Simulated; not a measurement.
# La₂S₃ at a changed volume — ¹³⁹La nuclear quadrupole resonance

Cell: a structure deposited in the COD, relaxed with r2SCAN at fixed cell and then changed (volume scaled by 0.97).

Space group Pnma (No. 62); a = 7.5826, b = 4.1774, c = 15.7889 Å.

| site | Wyckoff | site symmetry | x | y | z |
| --- | --- | --- | --- | --- | --- |
| La1 | 4c | .m. | 0.1477 | 0.2500 | 0.2049 |
| La5 | 4c | .m. | 0.7639 | 0.2500 | 0.5441 |
| S9 | 4c | .m. | 0.0138 | 0.2500 | 0.3908 |
| S13 | 4c | .m. | 0.1463 | 0.2500 | 0.7802 |
| S17 | 4c | .m. | 0.3708 | 0.2500 | 0.5668 |

One atom of each set is listed.

The numbers come from a DFT calculation (r2SCAN, plane waves and PAW, scalar-relativistic, 500 eV cutoff, Γ-centred 4×7×2 k-points, Fermi–Dirac smearing 0.02 eV).

¹³⁹La: I = 7/2, Q = 206.0 mb (year-2017 value). Static lattice, zero field.

Question: Predict the zero-field ¹³⁹La lines of each site.

Answer: For I = 7/2 and η = 0 the lines are |C_Q|/14 times 1, 2 and 3; η shifts the lowest up most. At large η the states mix, and weaker lines appear at sums of the main ones; lines under 5 % of the strongest are left out.

```tsv
site	atoms	V_zz (10²¹ V/m²)	C_Q (MHz)	η	line frequencies (MHz)
La1	4	-7.79	-38.8	0.49	4.52, 5.13, 8.11, 9.65
La5	4	-5.09	-25.4	0.43	2.76, 3.39, 5.33, 6.14
```

Without spin–orbit coupling (the program notes it for La) the gradients can shift by some per cent, and by up to a factor of two, as the program warns.

The run took 27 s of wall time (1.7 min of CPU time) and 3.4 GiB at its peak, on 4 threads of AMD EPYC 9R45 (Zen 5) (x86_64; 90 cores open to the job, memory cap 8.0 GiB, no GPU), a shared host with a load of 0.5 a core.
